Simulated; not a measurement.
A relaxation of cell and atoms of a 5-atom cell of In2Te3 built on the tetradymite structure (relaxed group R-3m) with a plane-wave code, at the level r2SCAN+rVV10. It starts from the PBE-D3(BJ) minimum.

Input file:
```yaml
crystal:
  lattice:
    - [2.1431836453, 1.2373676545, 9.4582634362]
    - [-2.1431836453, 1.2373676545, 9.4582634362]
    - [0.0, -2.4747353091, 9.4582634362]
  atoms:
    - { symbol: In, position: [0.5989454508, 0.5989454508, 0.5989454508] }
    - { symbol: In, position: [0.4010545492, 0.4010545492, 0.4010545492] }
    - { symbol: Te, position: [0.7877761737, 0.7877761737, 0.7877761737] }
    - { symbol: Te, position: [0.2122238263, 0.2122238263, 0.2122238263] }
    - { symbol: Te, position: [0.0, 0.0, 0.0] }
kpoints:
  mp_grid: { grid: [6, 6, 6] }
hamiltonian:
  xc: r2scan
  dispersion: rvv10
scf:
  occupations: { method: fermi_dirac, width: 0.02 }
relax:
  f_tol: 0.005
  cell: {}
```

Command: `dft run input.yaml --threads 2 --pin off --max-ram 29491MiB --backend cpu --events-out ev --progress --plain --runs-dir out`. It took 100 s on 2 threads of AMD EPYC 7R13 Processor (Zen 3), on a shared host, load about 0.9 per core; peak host memory 1.2 GiB.

Output, abridged:
```
Pseudopotential: In, paw, valence charge 13, recommended cutoff 500 eV (meta_gga)
Pseudopotential: Te, paw, valence charge 16, recommended cutoff 500 eV (meta_gga)
Functional definition: r2SCAN+rVV10
  parameter k0 = 0.174
  parameter k1 = 0.065
  parameter a1 = 4.9479
  exchange = r2scan_x(k0 = k0, k1 = k1, a1 = a1)
  correlation = r2scan_c + rvv10(11.95, 0.0093)
Crystal: 5 atoms, lattice volume = 150.495 Å³
Basis set: ecut = 500 eV, 3809 PW (Γ), FFT grids on a1−a3, a2−a3, a3
Bands: 45, of which v1, the nominal top of the filled ones, is band 37 counted from 1 (36 counted from 0)
Symmetry: 12 space group operations
Space group: R-3m (ITA 166)
k-points: 32 of 216
rVV10 density: all electrons in the spheres
SCF iter   1: HF=-32200.100657 eV  Δρ=5.38e-3  dr2=3.03e-2
SCF iter   2: HF=-32200.135462 eV  Δρ=2.46e-3  dr2=1.61e-2
SCF iter   3: HF=-32200.131124 eV  Δρ=6.86e-4  dr2=1.70e-3
SCF iter   4: HF=-32200.130851 eV  Δρ=2.22e-4  dr2=6.69e-5
SCF iter   5: HF=-32200.130885 eV  Δρ=4.01e-5  dr2=4.04e-6
SCF iter   6: HF=-32200.130886 eV  Δρ=1.07e-5  dr2=1.46e-7
SCF iter   7: HF=-32200.130886 eV  Δρ=2.24e-6  dr2=6.89e-9
SCF 1 converged in 7 iterations: F = -32200.130886 eV  dr2 = 6.89e-9
relax step 1: F+E_penalty+E_count = -32200.13088592 eV  max|allowed force component| = 2.708e-1 eV/Å  Δτ_max = 0.0000 Å  P = +0.214 GPa  Ω = 150.495 Å³
SCF 2 converged in 7 iterations: F = -32200.146618 eV  dr2 = 1.47e-7
relax step 2: F+E_penalty+E_count = -32200.14661789 eV  max|allowed force component| = 1.518e-1 eV/Å  Δτ_max = 0.1175 Å  P = +0.192 GPa  Ω = 153.948 Å³
SCF 3 converged in 6 iterations: F = -32200.154139 eV  dr2 = 1.21e-7
relax step 3: F+E_penalty+E_count = -32200.15413915 eV  max|allowed force component| = 3.334e-2 eV/Å  Δτ_max = 0.0321 Å  P = -0.003 GPa  Ω = 153.520 Å³
SCF 4 converged in 6 iterations: F = -32200.157095 eV  dr2 = 4.35e-8
relax step 4: F+E_penalty+E_count = -32200.15709519 eV  max|allowed force component| = 8.961e-3 eV/Å  Δτ_max = 0.0040 Å  P = +0.005 GPa  Ω = 153.570 Å³
SCF 5 converged in 7 iterations: F = -32200.157866 eV  dr2 = 3.34e-8
relax step 5: F+E_penalty+E_count = -32200.15786561 eV  max|allowed force component| = 5.912e-2 eV/Å  Δτ_max = 0.0146 Å  P = -0.039 GPa  Ω = 154.119 Å³
SCF 6 converged in 6 iterations: F = -32200.158373 eV  dr2 = 4.32e-9
relax step 6: F+E_penalty+E_count = -32200.15837346 eV  max|allowed force component| = 4.496e-3 eV/Å  Δτ_max = 0.0051 Å  P = +0.006 GPa  Ω = 154.268 Å³
SCF 7 converged in 5 iterations: F = -32200.158941 eV  dr2 = 2.03e-11
relax step 7: F+E_penalty+E_count = -32200.15894069 eV  max|allowed force component| = 4.561e-3 eV/Å  Δτ_max = 0.0000 Å  P = +0.010 GPa  Ω = 154.268 Å³  (SCF on a basis re-selected at this cell)
SCF converged after 5 iterations
Free energy (F): -32200.158941 eV
Internal energy: -32200.157437 eV  (E = F + TS)
E sigma→0 (E₀):  -32200.158189 eV
Entropy (-TS):   -0.001503 eV (-0.301 meV/atom)
Fermi energy:    8.566344 eV
--- Per-component energies (eV) ---
  E_band       = -898.791186
  E_kinetic    = 1026.048306
  E_local      = -6188.424741
  E_nonlocal   = -194.046737
  E_hartree    = 3385.683043
  E_xc         = -736.249292
  E_vxc        = -544.339649
  E_paw        = -22430.786639
  E_vpaw       = -1804.004252
  E_vtau       = 34.609731
  E_ewald      = -7065.167095
  E_core_change = 2.785658
  E_smearing   = -0.001503
--- Forces (eV/Å), atoms counted from 1 ---
  atom   1  In      0.00000      0.00000    -0.00456
  atom   2  In      0.00000      0.00000      0.00456
  atom   3  Te      0.00000      0.00000    -0.00213
  atom   4  Te      0.00000      0.00000      0.00213
  atom   5  Te      0.00000      0.00000      0.00000
--- Stress (GPa, compression-positive) ---
        0.003380       0.000000       0.000000
        0.000000       0.003380       0.000000
        0.000000       0.000000       0.023673
  P = ⅓ Tr σ = 0.0101 GPa (0.101 kbar)
--- Relaxed structure (6 steps of the walk, 6 accepted, 1 SCFs on fresh bases) ---
  F+E_penalty+E_count = -32200.15894069 eV   max|allowed force component| = 4.561e-3 eV/Å
  cell:  # Å, volume = 154.2684 Å³
    - [2.137009, 1.233803, 9.751553]
    - [-2.137009, 1.233803, 9.751553]
    - [0.000000, -2.467605, 9.751553]
  atoms:
    - { symbol: In, position: [0.599994, 0.599994, 0.599994] }
    - { symbol: In, position: [0.400006, 0.400006, 0.400006] }
    - { symbol: Te, position: [0.784143, 0.784143, 0.784143] }
    - { symbol: Te, position: [0.215857, 0.215857, 0.215857] }
    - { symbol: Te, position: [0.000000, 0.000000, 0.000000] }
```

The walk took 6 steps and changed the volume by +2.5 %. The last SCF, on a fresh basis, lies 5.6 meV an atom below the first. At the end: the symmetry is R-3m (No. 166, trigonal); a = 4.274 Å, c = 29.255 Å in the conventional setting, 30.85 Å³ an atom. In has 6 Te at 2.88–3.15 Å; Te has 3 In at 2.88 Å; Te has 6 In at 3.15 Å.

No spin polarisation and no zero-point or thermal motion; the cell was built from a prototype and may be hypothetical.

Overlapping bands make a metal at that level, for which these meshes are coarse; small forces, stresses and energy differences are uncertain. A small overlap in a semilocal functional can be an artefact that a hybrid or GW lifts.
